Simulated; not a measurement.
## Polymorphs of Sn4Ge3

These are results of an electronic-structure code, DFT PBE, scalar-relativistic, plane waves, PAW, not measurements. Settings: cutoff 420 eV, Γ-centred meshes spaced at most about 0.3 Å⁻¹, and about 0.25 Å⁻¹ or finer for metals (2π included), Gaussian smearing. No spin polarisation.

Energies over the elements count from the elements' standard structures at the same level, with no fitted energy shifts. The references include grey tin.

All energies are static (0 K, no zero-point motion). Larger cells and other orderings weren't all tried, so the list isn't exhaustive. The k mesh leaves some 4 meV/atom of noise in the energy of each metallic cell.

Invented guesses were relaxed alike, and ends that match in structure were merged. ΔE counts from the first row. Coordination counts Ge atoms around Sn (those within 1.25 times the shortest such distance or 1.15 times the sum of covalent radii, 1.27 where that leaves under three; the shortest distance is added where it exceeds 1.18 times the sum of covalent radii; a slash parts the counts of unlike sites). The ends were matched against large subsets of the Crystallography Open Database and the Materials Project, so a missing match doesn't prove that a structure is unreported.

```csv
#,reached from,type and space group,atoms,Å³/atom,coordination,ΔE (meV/atom),gap on mesh (eV),in databases
1,a cell proposed by chemical analogy,R-3m (No. 166),7,25.2,Sn 3/6,0,0.00,no match
2,Nb3S4 type (P-3m1),P-3m1 (No. 164),7,26.4,Sn 3/6,29,0.00,no match
3,a cell proposed by chemical analogy,I-43d (No. 220),14,24.5,Sn 6,30,0.00,no match
4,Zr3S4 type (Cmmm),Cmmm (No. 65),7,27.0,Sn 4/5,63,0.00,no match
5,Zr4Al3 type (P6/mmm),P6/mmm (No. 191),7,24.7,Sn 6 from 3.3 Å/6 from 3.4 Å,76,0.00,no match
6,random cell,P6/mmm (No. 191),7,28.5,Sn 1,134,0.00,no match
```

The lowest: Space group R-3m (No. 166), trigonal, a = 4.139 Å, c = 35.660 Å. Sn on its first site is surrounded by 3 Ge at 2.84 Å and 3 Sn at 3.19 Å; Sn on its second site is surrounded by 6 Ge at 2.90–2.94 Å; around Ge on a site of symmetry 3m lie 6 Sn at 2.84–2.94 Å; Ge on a site of symmetry -3m has 6 Sn at 2.90 Å. Its energy over the elements is +0.14 eV/atom. The separate elements lie lower, so it is unstable against them. An observed structure of this formula, if there is one, may be missing.

```xyz
7
Lattice="2.0696 1.1949 11.8867 -2.0696 1.1949 11.8867 0.0000 -2.3898 11.8867" Properties=species:S:1:pos:R:3 pbc="T T T"
Sn    0.0000    0.0000    4.8836
Sn    0.0000    0.0000   30.7765
Sn    0.0000    0.0000   25.4099
Sn    0.0000    0.0000   10.2502
Ge    0.0000    0.0000   15.2359
Ge    0.0000    0.0000   20.4242
Ge    0.0000    0.0000    0.0000
```

The second: Space group P-3m1 (No. 164), trigonal, a = 4.217 Å, c = 11.981 Å. Sn on its first site has 6 Ge at 2.92–3.03 Å and 1 Sn at 3.31 Å; around Sn on its second site lie 3 Ge at 2.86 Å and 4 Sn at 3.24–3.31 Å; Ge on a site of symmetry 3m has 6 Sn at 2.86–3.03 Å and 1 Ge at 3.42 Å; around Ge on a site of symmetry -3m lie 6 Sn at 2.92 Å and 2 Ge at 3.42 Å. Counting Ge atoms around Sn, the first and the second both have Sn 3/6. Cells relaxed within their symmetry can be saddle points. Some candidate types were left out of the draw beforehand, so a known form may be missing.
